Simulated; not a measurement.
Notes on Cd4Ni7Sn4Ru

```xyz
16
Lattice="-3.5077 3.5081 6.5928 3.2565 -3.4107 6.4185 3.3678 3.4452 -0.0384" Properties=species:S:1:pos:R:3 pbc="T T T"
Sn    3.3223   -3.2196    6.4818
Sn    3.6498    0.1136    3.4789
Sn    2.8547    0.1000    9.6071
Sn    3.3953    3.2354    6.6807
Ru    1.6661    1.7240    1.4363
Ni    4.7481    1.6324    4.7383
Ni    1.5498    4.9830    4.6563
Ni    1.4671    1.8607    8.1666
Ni    1.9452    1.6894    4.7227
Ni    1.4231   -1.2906    8.1374
Ni    1.2263    5.0592    8.1221
Ni    1.2882    1.6442   11.6206
Cd    3.4159    3.2687    3.2287
Cd    3.1605    0.0421    6.7469
Cd   -0.0417    3.3114    6.8497
Cd    3.2609    3.4097    9.6145
```

Single point with r2SCAN, collinear spin. Cutoff 500 eV, PAW datasets, 3×3×4 (shifted by 0.5, 0.5, 0 steps) k mesh, fermi-dirac filling (width 0.1 eV).

The state carries no moments; the state need not be the lowest.

Task: Which atom feels the largest force, and which way?

Result: The largest is on Sn4: 3.76 eV/Å, components (-2.20, 1.64, -2.56). It makes 176° with the line to a nearest neighbour, Ni10 at 2.26 Å, pointing away from it.

Task: What do density and ELF say about some of the short contacts?

Result: Sn–Ni at 2.26 Å: least valence density 0.61 e/Å³ and ELF 0.33 there. Ni–Cd at 2.47 Å: least valence density 0.36 e/Å³ and ELF 0.20 there. Sn–Ru at 2.61 Å: least valence density 0.45 e/Å³ and ELF 0.38 there. These are pseudo-fields; inside the PAW spheres they differ from the all-electron ones.

Task: How is the charge shared?

Result: Bader charges in e: Cd +0.21 to +0.27, Ni -0.26 to -0.13, Sn +0.12 to +0.23, Ru -0.44. In the mean Cd gives up most and Ru takes most.

Task: What is the formation energy?

Result: 0.41 eV an atom against the elements' usual phases (free molecules for gases, crystals otherwise, with no correction for O₂ or N₂), so at this geometry it isn't bound against them. Relaxing would lower it.

Task: Is there a gap?

Result: It is a metal, with about 9.6 states/eV a cell as the mean within 0.25 eV of the Fermi level, mostly Ni d (51 %), Sn p (16 %) and Ru d (16 %).

Task: What does the stress say?

Result: The pressure is -9.4 GPa (compression positive), so with the atoms held at these fractions the cell would first shrink; the forces are large, so a full relaxation may end otherwise. The principal stresses -12.1, -10.1, -5.9 GPa differ, so its shape would change too.

Origin: a cell with a point defect, so it need not be a known compound. Caveats: the k mesh is coarse if the cell is a metal; atoms or cell far from equilibrium.

Run time: the run behind this (16 atoms in its input) took 16 min on 4 threads (processor not recorded). The program was a development build.
